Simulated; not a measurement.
Method: DFT PBE, scalar-relativistic, plane waves, PAW. Cutoff 420 eV, Γ-centred meshes of about 0.25 Å⁻¹ or finer for metals and 0.3 Å⁻¹ for insulators (2π included), Gaussian smearing. No spin polarisation.

Temperature and zero-point effects are left out.

Two forms of AlRu₅ were relaxed alike.

A.

```yaml
crystal:
  lattice:
    - [4.70067, 0.00000, 0.00000]
    - [-2.35034, 4.07090, 0.00000]
    - [0.00000, 0.00000, 4.35155]
  atoms:
    - { symbol: Al, position: [0.00000, 0.00000, 0.00000] }
    - { symbol: Ru, position: [0.33143, 0.00000, 0.50000] }
    - { symbol: Ru, position: [0.66667, 0.33333, 0.00000] }
    - { symbol: Ru, position: [0.33333, 0.66667, 0.00000] }
    - { symbol: Ru, position: [0.00000, 0.33143, 0.50000] }
    - { symbol: Ru, position: [0.66857, 0.66857, 0.50000] }
```

B.

```yaml
crystal:
  lattice:
    - [2.74603, 0.00000, 0.00000]
    - [0.00000, 2.74603, 0.00000]
    - [0.00000, 0.00000, 10.99468]
  atoms:
    - { symbol: Al, position: [0.00000, 0.00000, 0.00000] }
    - { symbol: Ru, position: [0.50000, 0.50000, 0.16303] }
    - { symbol: Ru, position: [0.00000, 0.00000, 0.32677] }
    - { symbol: Ru, position: [0.50000, 0.50000, 0.83698] }
    - { symbol: Ru, position: [0.00000, 0.00000, 0.67322] }
    - { symbol: Ru, position: [0.50000, 0.50000, 0.50000] }
```

Question: Which is lower in energy, and by how much?

Answer: B is lower, by 27 meV/atom. A has Al and Ru ordered on hcp sites, space group P-62m (No. 189), 13.9 Å³/atom and no gap on its mesh; B has Al and Ru ordered on fcc sites, space group P4/mmm (No. 123), 13.8 Å³/atom and no gap. In A, Al is surrounded by 12 Ru at 2.68–2.71 Å; around Ru on a site of symmetry m2m lie 2 Al at 2.68 Å and 10 Ru at 2.68–2.72 Å; Ru on a site of symmetry -6 is surrounded by 9 Ru at 2.68–2.71 Å and 3 Al at 2.71 Å. In B, Al has 8 Ru at 2.64 Å and 4 Al at 2.75 Å; Ru on a site of symmetry 4mm has 4 Al at 2.64 Å and 8 Ru at 2.65–2.75 Å; Ru on a second site of symmetry 4mm has 12 Ru at 2.65–2.75 Å; 1 more site not described. Both come from trial cells of a structure search, whose lowest cell (P-6m2, 13.8 Å³/atom) lies 39 meV/atom below the lower of the two.

For metals, differences of a few meV/atom aren't resolved. Trial moments fell under 0.15 μB along the way in P-62m and P4/mmm; another start might hold them. With atoms moved at random, B came back. A had no clear such test and can be a saddle point. Some candidate types were left out of the draw beforehand, so a known form may be missing.

Wall times with 6 atoms in the input, where recorded: PBE single point (2 runs), 9.2 to 16 s each; PBE cell relaxation (3 runs), 35 to 67 s each. They ran on one thread of Intel Xeon 6975P-C (Granite Rapids). Launch command: `dft run input.yaml --threads 1 --pin off --max-ram 2560MiB --backend cpu --events-out ev --progress --plain --runs-dir out`. The times give a sense of scale, and aren't a controlled comparison. The hosts were shared, and the program was a development build.
